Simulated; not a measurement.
Two states of RbEuB2

```
Eu Rb B
1.0
     1.78546    1.03084    6.50803
    -1.78546    3.09252    0.00000
     5.35638   -1.03084   -6.50803
Eu Rb B
2 2 4
Direct
  0.00000 0.50000 0.50000
  0.50000 0.50000 0.00000
  0.00000 0.00000 0.00000
  0.50000 0.00000 0.50000
  0.44000 0.78000 0.78000
  0.94000 0.78000 0.28000
  0.06000 0.22000 0.72000
  0.56000 0.22000 0.22000
```

Method: PBE; PAW, plane waves to 420 eV, 4×6×3 Γ-centred mesh, cold occupations (width 0.0311 eV), atoms fixed.

State A: Eu1 up, Eu2 up (collinear spin). State B: Eu1 up, Eu2 down (collinear spin).

Q: Compare the two self-consistent states.

A: State B is lower by 18.4 meV an atom at zero smearing.

```tsv
state	free energy (meV/atom)	largest moment in a small sphere (μB)	net moment (μB/cell)	gap on mesh (eV)	pressure (GPa)	largest force (eV/Å)
A	18.4	6.15	14.19	metal	20.8	0.29
B	0.0	6.13	0.00	metal	20.6	0.35
```

Origin: a known structure type with other elements, at an estimated volume, so it need not be a known compound. Caveats: the k mesh is coarse if the cell is a metal; atoms or cell far from equilibrium; f shells without a U or exact exchange are poorly placed.

Run times: of two timed runs behind this (inputs of 8 atoms), the shorter needed 2.7 min of wall time and the longer 3.3 min, on one thread (processor not recorded). The program was a development build.
